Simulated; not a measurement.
This YCu structure is the end of a relaxation. The cell was found from a structure generator's guess, not taken from experiment.

The calculation used DFT PBE, scalar-relativistic, plane waves, PAW. Cutoff 420 eV, Γ-centred mesh, Gaussian smearing, no spin polarisation.

```
CELL_PARAMETERS angstrom
0.00000 2.87800 2.87800
2.87800 0.00000 2.87800
2.87800 2.87800 0.00000
ATOMIC_POSITIONS crystal
Y 0.50000 0.50000 0.50000
Cu 0.00000 0.00000 0.00000
```

The zero of energy is the elements' standard structures at the same level; no fitted shifts are applied.

(1) Find its symmetry and describe it.

(2) How far does it lie from the elements in energy?

(3) Is it a metal?

## Answers

(1) Fm-3m (No. 225), the rock salt type. Conventional cell: a = 5.756 Å. Y has 6 Cu at 2.88 Å and 12 Y at 4.07 Å; Cu has 6 Y at 2.88 Å.

(2) −0.04 eV/atom. It lies below the elements, which doesn't yet make it stable against other compounds or structures.

(3) Yes, bands cross the Fermi level on the 16×16×16 mesh.

The last run used a 16×16×16 mesh for its 2-atom cell and Gaussian smearing of 0.10 eV. The k mesh leaves some 4 meV/atom of noise in the energy of each metallic cell. A structure relaxed within its symmetry needn't be a true minimum.

Wall times with 2 atoms in the input, where recorded: PBE single point, 1 s; PBE cell relaxation (3 runs), 1.5 to 15 s each. They ran on one thread of Intel Xeon 6975P-C (Granite Rapids). Each time covers all that its run computed. The hosts were shared with other jobs. The program was a development build.
